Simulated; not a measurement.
Input

```yaml
crystal:
  lattice:
    - [4.9242130132, 0.0, 0.0]
    - [0.0, 4.9242130132, 0.0]
    - [0.0, 0.0, 4.9242130132]
  atoms:
    - { symbol: Os, position: [1.0, 1.0, 0.0] }
    - { symbol: Os, position: [0.5, 0.5, 0.5] }
    - { symbol: Os, position: [0.25, 0.0, 0.5] }
    - { symbol: Os, position: [0.75, 1.0, 0.5] }
    - { symbol: Os, position: [0.5, 0.25, 0.0] }
    - { symbol: Os, position: [0.5, 0.75, 0.0] }
    - { symbol: Os, position: [0.0, 0.5, 0.25] }
    - { symbol: Os, position: [1.0, 0.5, 0.75] }
hamiltonian:
  xc: revpbe
  pseudopotentials:
    kind: paw
    paw:
      Os: "pseudopotentials/Os.paw"
basis:
  ecutwfc: 420
  fft_grid_basis: typed
kpoints:
  mp_grid: { grid: [7, 7, 7], shift: [0, 0, 0] }
magnetization:
  spin_polarized: false
scf:
  occupations: { method: fermi_dirac, width: 0.1 }
```

Terminal output

```
Engine: dft, aarch64-unknown-linux-gnu
Pseudopotentials: kind: paw
Pseudopotential: Os, paw, valence charge 16, recommended cutoff 420 eV (normal) 
Functional definition: revPBE
  parameter kappa = 1.245
  parameter beta = 0.06672455060314922
  exchange = pbe_x(kappa = kappa, mu = beta*pi^2/3)
  correlation = pbe_c(beta = beta)
Crystal: 8 atoms, lattice volume = 119.402 Å³
Basis set: ecut = 420 eV, 2325 PW (Γ)
Bands: 77, of which v1, the nominal top of the filled ones, is band 64 counted from 1 (63 counted from 0)
Symmetry: 48 space group operations
Space group: Pm-3n (ITA 223), of the structure as read, at distance tolerance 4.9e-5 Å
k-points: 20 of 343
Non-local potential: Os, projectors of the file, l = 0: 3, l = 1: 2, l = 2: 2, l = 3: 1
PAW form: soft (Blöchl's): semilocal exchange-correlation on the pseudo side does not see the compensation charge
PAW frozen core: Os, regenerated for the run's functional, and the local potential with it (the file was generated under x = pbe(κ = 0.804, μ = 0.2195149727645171), c = pbe(β = 0.06672455060314922))
PAW one-centre angular grid: Os, 590 points (default); XC on 64 Gauss nodes
Initial density: superposition of atomic densities (neutral atoms: chi_scale 0, normalization atom), corrected by the library's trained network
Initial wavefunctions: pseudopotential atomic-orbital guess
Functional: x = revpbe(κ = 1.245, μ = 0.2195149727645171), c = pbe(β = 0.06672455060314922)
SCF iter   1: F=—  HF=-91146.633915 eV  |F-HF|=—  |Δ(HF+E_count)|=         —  Δρ=9.82e-3  dr2=1.36e-1  ethr=1.77e-3  ⟨swp⟩=5.0  Hψ=4662  notcnv=0
SCF iter   2: F=—  HF=-91146.630010 eV  |F-HF|=—  |Δ(HF+E_count)|=   3.91e-3  Δρ=5.02e-3  dr2=3.92e-2  ethr=1.06e-4  ⟨swp⟩=1.0  Hψ=1780  notcnv=0
SCF iter   3: F=—  HF=-91146.628192 eV  |F-HF|=—  |Δ(HF+E_count)|=   1.82e-3  Δρ=6.04e-4  dr2=4.91e-4  ethr=3.06e-5  ⟨swp⟩=1.4  Hψ=1573  notcnv=0
SCF iter   4: F=—  HF=-91146.628152 eV  |F-HF|=—  |Δ(HF+E_count)|=   3.98e-5  Δρ=1.27e-4  dr2=1.25e-5  ethr=3.83e-7  ⟨swp⟩=2.0  Hψ=2144  notcnv=0
SCF iter   5: F=—  HF=-91146.628158 eV  |F-HF|=—  |Δ(HF+E_count)|=   5.70e-6  Δρ=2.88e-5  dr2=6.07e-7  ethr=9.73e-9  ⟨swp⟩=2.4  Hψ=2454  notcnv=0
SCF iter   6: F=-91146.628158 eV  HF=-91146.628158 eV  |F-HF|=8.00e-10  |Δ(HF+E_count)|=   1.04e-8  Δρ=3.76e-6  dr2=1.01e-8  ethr=7.81e-11  ⟨swp⟩=2.9  Hψ=3069  notcnv=0
SCF 1 converged in 6 iterations: F = -91146.628158 eV  dr2 = 1.01e-8
SCF converged after 6 iterations
Free energy (F): -91146.628158 eV
Harris-Foulkes:  -91146.628158 eV  (|F-HF|=8.00e-10)
Internal energy: -91146.317206 eV  (E = F + TS)
E sigma→0 (E₀):  -91146.472682 eV
Entropy (-TS):   -0.310952 eV (-38.869 meV/atom)
Fermi energy:    24.376348 eV
--- Per-component energies (eV) ---
  E_band       = -723.824758
  E_kinetic    = 4495.734383
  E_local      = -6864.699699  (includes V_loc(G=0)·N_el)
  E_nonlocal   = -21.495806
  E_hartree    = 2802.078111
  E_xc         = -2131.417348
  E_vxc        = -2266.761927  (∫ρ·V_xc dr)
  E_paw        = -72168.091795  (= ΣΔE_a)
  E_vpaw       = -1670.754479  (= ΣTr[D̂ρ^β])
  E_aug_tail   = -0.000605  (compensation charges beyond the density's cutoff)
  E_ewald      = -17258.284349
  E_core_change = -0.140098  (= ΣΔE_core)
  E_smearing   = -0.310952  (= −TS)
  E_closure    = -0.000000  (closes the sum)
  Σ components = -91146.628158   (vs F -91146.628158, Δ=0.00e0)
```

Command:

```sh
dft run input.yaml --threads 4 --pin off --max-ram 8192MiB --backend cpu --events-out ev --progress --plain --runs-dir out
```

On 4 threads of Arm Neoverse N1 (shared host) this took about 3.2 s of wall time and 12 s of CPU time, with 0.53 GiB at the peak.
